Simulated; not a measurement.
Computed with DFT PBE, scalar-relativistic, plane waves, PAW. Cutoff 420 eV, Γ-centred meshes of about 0.25 Å⁻¹ or finer for metals and 0.3 Å⁻¹ for insulators (2π included), Gaussian smearing. No spin polarisation.

These are static total energies at zero pressure.

Two forms of Li3GeN2 were relaxed alike.

A.

```cif
data_structure
_symmetry_space_group_name_H-M 'Cmm2'
_symmetry_Int_Tables_number 35
_cell_length_a 4.7089
_cell_length_b 4.9322
_cell_length_c 6.9976
_cell_angle_alpha 90.000
_cell_angle_beta 90.000
_cell_angle_gamma 90.000
_cell_volume 162.52
loop_
_atom_site_label
_atom_site_type_symbol
_atom_site_symmetry_multiplicity
_atom_site_Wyckoff_symbol
_atom_site_fract_x
_atom_site_fract_y
_atom_site_fract_z
_atom_site_occupancy
Li1 Li 2 a 0.00000 0.00000 0.79750 1
Li2 Li 2 b 0.50000 0.00000 0.55311 1
Li3 Li 2 b 0.50000 0.00000 0.15100 1
Ge1 Ge 2 a 0.00000 0.00000 0.36294 1
N1 N 4 e 0.50000 0.87861 0.85182 1
```

B.

```cif
data_structure
_symmetry_space_group_name_H-M 'P-4m2'
_symmetry_Int_Tables_number 115
_cell_length_a 3.6733
_cell_length_b 3.6733
_cell_length_c 4.8894
_cell_angle_alpha 90.000
_cell_angle_beta 90.000
_cell_angle_gamma 90.000
_cell_volume 65.97
loop_
_atom_site_label
_atom_site_type_symbol
_atom_site_symmetry_multiplicity
_atom_site_Wyckoff_symbol
_atom_site_fract_x
_atom_site_fract_y
_atom_site_fract_z
_atom_site_occupancy
Li1 Li 1 b 0.50000 0.50000 0.00000 1
Li2 Li 2 g 0.00000 0.50000 0.41142 1
Ge1 Ge 1 a 0.00000 0.00000 0.00000 1
N1 N 2 g 0.00000 0.50000 0.80810 1
```

Question: Which is lower in energy, and by how much?

Answer: They are level within the accuracy (under 1 meV/atom apart). A has space group Cmm2 (No. 35), 13.5 Å³/atom and no gap on its mesh; B has space group P-4m2 (No. 115), 11.0 Å³/atom and no gap. The shortest distance is 1.20 Å (N–N) in A and 1.94 Å (Li–N) in B. A holds N–N pairs (shortest 1.20 Å); in B the shortest N–N distance is 3.20 Å. In A, around Li on its first site lie 2 N at 1.91 Å, 4 N at 2.46 Å, 4 Li at 2.91–3.00 Å and 1 Ge at 3.04 Å; Ge has 8 Li at 2.70–2.88 Å, 1 Li at 3.04 Å and 4 Ge at 3.41 Å; around N lie 1 N at 1.20 Å, 1 Li at 1.91 Å and 2 Li at 2.17–2.18 Å; 2 more sites not described. In B, around Li on a site of symmetry -4m2 lie 4 N at 2.06 Å and 4 Ge at 2.60 Å; around Ge lie 4 N at 2.06 Å and 8 Li at 2.60–2.72 Å; N is surrounded by 1 Li at 1.94 Å, 2 Ge at 2.06 Å and 2 Li at 2.06 Å; 1 more site not described. Both come from trial cells of a structure search, whose lowest cell (Cm, 11.0 Å³/atom) lies 230 meV/atom below the lower of the two.

The k mesh leaves some 4 meV/atom of noise in the energy of each metallic cell. In Cmm2, P-4m2 an odd number of electrons in the primitive cell allows no gap without spin; a larger cell or a magnetic state could open one. Cells relaxed within their symmetry can be saddle points. Some types were kept out of the candidates beforehand, so the set may lack a known form.

Time and hardware: 3 of the runs behind this (PBE cell relaxation; inputs of 6 to 12 atoms) took 1.9 to 5.5 min of wall time each, on one thread of Intel Xeon Platinum 8259CL (Skylake/Cascade Lake). Launch command: `dft run input.yaml --threads 1 --pin off --max-ram 2560MiB --backend cpu --events-out ev --progress --plain --runs-dir out`. The hosts were shared with other jobs. The program was a development build.
